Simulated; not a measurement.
Structure: an ordered 8-atom cell of InGaP2 on the zincblende lattice (Pmn2_1), at its r2SCAN minimum. The symmetry is Pmn2_1 (No. 31, orthorhombic); conventional cell a = 4.005 Å, b = 8.050 Å, c = 5.674 Å, 22.86 Å³ an atom. Around Ga lie 4 P at 2.36–2.40 Å; around P lie 3 Ga at 2.37–2.40 Å and 1 In at 2.56 Å; around In lie 4 P at 2.53–2.56 Å; around P lie 1 Ga at 2.36 Å and 3 In at 2.53–2.55 Å.

The questions ask for values computed with a plane-wave code on this geometry. Note: simulated data, non-magnetic, for a generated structure that need not be the stable one.

Given (6×4×4 mesh): PBE gives a direct gap of 0.99 eV at Γ.

Q: How does the gap change from PBE to PBE+SOC (6×4×4)?

A: With PBE+SOC the gap is 0.98 eV and direct, at Γ. The gap differs by -0.01 eV from PBE's.

Q: How does the gap change from PBE to r2SCAN (6×4×4)?

A: r2SCAN gives a direct gap of 1.46 eV at Γ. The gap differs by +0.47 eV from PBE's.

Q: What does HSE06 give for the gap (4×2×4 mesh)?

A: HSE06 gives a direct gap of 1.86 eV at Γ. The gap differs by +0.87 eV from PBE's.

Q: Estimate the gap with PBE0 on 4×2×4.

A: The PBE0 gap is direct at Γ: 2.50 eV. The gap differs by +1.51 eV from PBE's.

Q: What do these levels agree on?

A: r2SCAN covers 54 % of the step from PBE to HSE06, while HSE06 needs about 8 times r2SCAN's rough cost (on a coarser mesh). For gaps to 0.1 eV, spin-orbit coupling (up to 0.01 eV here) can be left out. Among these functionals the gap stays direct.

Only the levels marked +SOC include spin-orbit coupling.

Time and hardware: 7 timed runs behind this (inputs of 8 atoms) needed 19 s to 2.7 min of wall time each (median 76 s), on 4 threads of Arm Neoverse V1. Of these: r2SCAN single point, 19 s; PBE band structure, 24 s; PBE relaxation, 55 s; r2SCAN relaxation, 77 s; PBE0 single point, 2.7 min; HSE06 single point, 2.7 min. This isn't a like-for-like benchmark. The hosts were shared, so the times are rough. The program was a development build.
